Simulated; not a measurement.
Molecular dynamics on a 2×2×1 supercell (16 atoms) of ZnCdS2 (ordering on wurtzite), relaxed with r2SCAN. Forces come from r2SCAN: Langevin thermostat and barostat (NPT), 1000 K, steps of 3 fs. Spin polarisation is off, nuclei are classical, and the run is far too short for thermal averages. The structure comes from a prototype and may be hypothetical.

```yaml
crystal:
  lattice:
    - [7.9306086058, 0.0, 0.0]
    - [-3.9653043029, 6.8681085201, 0.0]
    - [0.0, 0.0, 6.5750963367]
  atoms:
    - { symbol: Zn, position: [0.1666666667, 0.3333333333, -0.0007104825] }
    - { symbol: Cd, position: [0.3333333333, 0.1666666667, 0.5061328556] }
    - { symbol: S, position: [0.1666666667, 0.3333333333, 0.3530903317] }
    - { symbol: S, position: [0.3333333333, 0.1666666667, 0.891487295] }
    - { symbol: Zn, position: [0.1666666667, 0.8333333333, -0.0007104825] }
    - { symbol: Cd, position: [0.3333333333, 0.6666666667, 0.5061328556] }
    - { symbol: S, position: [0.1666666667, 0.8333333333, 0.3530903317] }
    - { symbol: S, position: [0.3333333333, 0.6666666667, 0.891487295] }
    - { symbol: Zn, position: [0.6666666667, 0.3333333333, -0.0007104825] }
    - { symbol: Cd, position: [0.8333333333, 0.1666666667, 0.5061328556] }
    - { symbol: S, position: [0.6666666667, 0.3333333333, 0.3530903317] }
    - { symbol: S, position: [0.8333333333, 0.1666666667, 0.891487295] }
    - { symbol: Zn, position: [0.6666666667, 0.8333333333, -0.0007104825] }
    - { symbol: Cd, position: [0.8333333333, 0.6666666667, 0.5061328556] }
    - { symbol: S, position: [0.6666666667, 0.8333333333, 0.3530903317] }
    - { symbol: S, position: [0.8333333333, 0.6666666667, 0.891487295] }
kpoints:
  mp_grid: { grid: [3, 3, 2] }
hamiltonian:
  xc: r2scan
scf:
  occupations: { method: fermi_dirac, width: 0.086 }
md:
  ensemble: npt_langevin
  temperature: 1000
  timestep: 3.0
  n_steps: 40
  initial_velocities: maxwell_boltzmann
  seed: 5480
```

Command: `dft run input.yaml --threads 4 --pin off --max-ram 3686MiB --backend cpu --events-out ev --progress --plain --runs-dir out`. It ended after 7.7 min on 4 threads of Arm Neoverse N1 (shared host), load about 0.9 per core; peak host memory 2.1 GiB.

```csv
step,t (fs),T (K),free energy F from step 0 (meV/atom),kinetic energy (meV/atom),pressure (GPa),volume (Å³/atom),largest force (eV/Å)
0,0,938,0.0,121.2,0.55,22.38,0.01
1,3,954,2.4,123.3,0.57,22.39,0.40
2,6,881,9.5,113.8,0.61,22.39,0.75
3,9,887,20.6,114.7,0.76,22.39,1.17
4,12,805,34.7,104.1,0.91,22.39,1.59
5,15,700,49.5,90.5,1.07,22.40,1.93
6,18,693,63.8,89.6,1.26,22.40,2.14
7,21,654,76.9,84.5,1.38,22.42,2.33
8,24,530,86.3,68.5,1.37,22.45,2.44
9,27,591,92.2,76.4,1.38,22.49,2.36
```

The temperature starts at 938 K, is lowest at step 8 (530 K, 24 fs) and ends at 591 K. The thermostat hasn't had time to restore it. The atoms start on their lattice sites with kinetic energy alone, so much of it first passes into potential energy. The job's limit cut the run after 9 of 40 steps.

Positions (Å) and forces (eV/Å) at step 9:
```
cell (Å): 7.943 0.000 0.000; -3.971 6.879 0.000; 0.000 0.000 6.585
Zn  -0.038   2.463   0.070     0.005  -0.887  -0.156
Cd   1.966   1.174   3.386     0.142  -0.435  -0.373
S   -0.036   2.399   2.412     0.133  -2.072  -0.588
S    2.040   1.145   5.927    -0.451   0.378  -0.035
Zn  -2.052   5.642   0.057     0.897   1.452   0.419
Cd   0.027   4.550   3.310    -0.892   0.752   1.485
S   -2.046   5.523   2.302     0.062   1.412   0.749
S   -0.140   4.645   6.018     1.466  -0.175  -1.496
Zn   4.032   2.359  -0.074    -0.094  -0.414   0.253
Cd   5.896   1.108   3.307     0.580  -0.414  -0.171
S    4.041   2.261   2.303    -1.092   0.385  -0.208
S    5.914   1.168   5.772     0.621  -0.325   0.732
Zn   2.098   5.520   0.002    -0.413   0.637  -0.771
Cd   3.916   4.602   3.374    -0.492  -0.231  -0.578
S    1.811   5.611   2.180     1.612   0.958   1.147
S    4.152   4.671   5.840    -2.083  -1.020  -0.411
```
